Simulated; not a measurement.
# 5 guesses for AlPt and where they end

Computed with an electronic-structure code, DFT PBE, scalar-relativistic, plane waves, PAW. Settings: cutoff 420 eV, Γ-centred meshes spaced at most about 0.3 Å⁻¹, and about 0.25 Å⁻¹ or finer for metals (2π included), Gaussian smearing. No spin polarisation in the final relaxations.

Each guess was relaxed in cell and atoms at zero pressure, within the symmetry of its start. Temperature and zero-point effects are left out. Coordination counts all near atoms (those within 1.25 times the shortest distance at each site; a plus sign parts nearer from farther groups).

```tsv
guess	made from	start group	V start (Å³/atom)	end group	V end (Å³/atom)	coordination at the end	gap on mesh (eV)	E over the lowest end (meV/atom)
1	GaNi type	Pm-3m	13.3	Pm-3m (caesium chloride)	14.8	Al 8+6, Pt 8+6	0	0
2	ErZr type	P-6m2	20.5	?	?	?	?	?
3	CuBr type	F-43m	15.5	F-43m (zinc blende)	21.9	Al 4, Pt 4	0	580
4	YSb type	Fm-3m	17.6	Fm-3m (rock salt)	16.9	Al 6, Pt 6	0	318
5	HfS type	P-6m2	12.8	P-6m2 (tungsten carbide)	17.0	Al 8, Pt 8	0	23
```

Guess 2 as it starts:

```xyz
2
Lattice="3.1096 0.0000 0.0000 -1.5548 2.6930 0.0000 0.0000 0.0000 4.8848" Properties=species:S:1:pos:R:3 pbc="T T T"
Al    1.5548    0.8977    2.4424
Pt    0.0000    1.7953    0.0000
```

Question: Fill in the missing row: what does this guess relax into, and where does it rank?

Answer: It ends in space group P-6m2 (No. 187), with a = 2.981 Å, c = 3.969 Å, 15.3 Å³/atom and no gap. It lies 123 meV/atom over the lowest end, above guess 5 and below guess 4. Counting all near atoms, this end has Al 6+6, Pt 6+6 and the lowest (guess 1) has Al 8+6, Pt 8+6.

```xyz
2
Lattice="2.9806 0.0000 0.0000 -1.4903 2.5812 0.0000 0.0000 0.0000 3.9693" Properties=species:S:1:pos:R:3 pbc="T T T"
Al    1.4903    0.8604    1.9847
Pt    0.0000    1.7208    0.0000
```

The zero of energy is the elements' standard structures at the same level; no fitted shifts are applied.

Question: Is the lowest end bound against the elements?

Answer: Yes: its formation energy is −0.92 eV/atom. Whether it is stable depends on the other phases of the system, which aren't compared here.

These runs have no spin–orbit coupling, which can matter for Pt. Cells relaxed within their symmetry can be saddle points. A lower structure may well exist outside this small set. Some types were kept out of the candidates beforehand, so the set may lack a known form.

Time and hardware: 5 of the runs behind this (PBE cell relaxation; inputs of 2 atoms) took 30 s to 3.5 min of wall time each (median 73 s), on one thread of Intel Xeon at 2.5 GHz (Skylake/Cascade Lake). Launch command: `dft run input.yaml --threads 1 --pin off --max-ram 2560MiB --backend cpu --events-out ev --progress --plain --runs-dir out`. The hosts were shared, so the times are rough. The program was a development build.
